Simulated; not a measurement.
All numbers below come from an electronic-structure code, DFT PBE, scalar-relativistic, plane waves, PAW. Settings: cutoff 420 eV, Γ-centred meshes spaced at most about 0.3 Å⁻¹ (2π included), Gaussian smearing. No spin polarisation.

These are static total energies at zero pressure.

Compare these two cells of Al₂GaP₃, each relaxed at this level.

A.

```yaml
crystal:
  lattice:
    - [3.37303, -5.84151, 0.00000]
    - [3.37303, 5.84151, 0.00000]
    - [-2.24844, 0.00000, 6.36057]
  atoms:
    - { symbol: Al, position: [0.41695, 0.58359, 0.00000] }
    - { symbol: Al, position: [0.74972, 0.24983, 0.99998] }
    - { symbol: Al, position: [0.58359, 0.41695, 0.50000] }
    - { symbol: Al, position: [0.24983, 0.74972, 0.49998] }
    - { symbol: Ga, position: [0.08326, 0.91678, 0.00014] }
    - { symbol: Ga, position: [0.91678, 0.08326, 0.50014] }
    - { symbol: P, position: [0.70760, 0.54091, 0.87465] }
    - { symbol: P, position: [0.04189, 0.20922, 0.87563] }
    - { symbol: P, position: [0.37540, 0.87486, 0.87460] }
    - { symbol: P, position: [0.54091, 0.70760, 0.37465] }
    - { symbol: P, position: [0.20922, 0.04189, 0.37563] }
    - { symbol: P, position: [0.87486, 0.37540, 0.37460] }
```

B.

```yaml
crystal:
  lattice:
    - [5.82976, -3.36468, 0.00000]
    - [5.82976, 3.36468, 0.00000]
    - [0.00000, 0.00000, 6.38892]
  atoms:
    - { symbol: Al, position: [0.49970, 0.16665, 0.00012] }
    - { symbol: Al, position: [0.83335, 0.50030, 0.00012] }
    - { symbol: Al, position: [0.50030, 0.83335, 0.50012] }
    - { symbol: Al, position: [0.16665, 0.49970, 0.50012] }
    - { symbol: Ga, position: [0.16651, 0.83349, 0.99889] }
    - { symbol: Ga, position: [0.83349, 0.16651, 0.49889] }
    - { symbol: P, position: [0.50016, 0.83340, 0.12586] }
    - { symbol: P, position: [0.16660, 0.49984, 0.12586] }
    - { symbol: P, position: [0.83280, 0.16720, 0.12415] }
    - { symbol: P, position: [0.49984, 0.16660, 0.62586] }
    - { symbol: P, position: [0.83340, 0.50016, 0.62586] }
    - { symbol: P, position: [0.16720, 0.83280, 0.62415] }
```

**Question.** Which would you expect to be lower, and how large is the difference?

**Answer.** A is lower, by 6 meV/atom. A has Al and Ga ordered on zinc blende sites, space group Cc (No. 9), 20.9 Å³/atom and a gap of 1.66 eV on its mesh; B has Al and Ga ordered on wurtzite sites, space group Cmc2_1 (No. 36), 20.9 Å³/atom and a gap of 1.71 eV. In A, Al on its first site is surrounded by 4 P at 2.38 Å; Ga has 4 P at 2.39 Å; around P on its first site lie 3 Al at 2.38 Å and 1 Ga at 2.39 Å; 3 more sites not described. In B, Al has 4 P at 2.38–2.39 Å; Ga has 4 P at 2.38–2.39 Å; around P on a site of symmetry 1 lie 3 Al at 2.38–2.39 Å and 1 Ga at 2.39 Å; 1 more site not described. Both come from invented guesses.

Kohn–Sham gaps at this level usually fall short of measured ones. Cells relaxed within their symmetry can be saddle points.
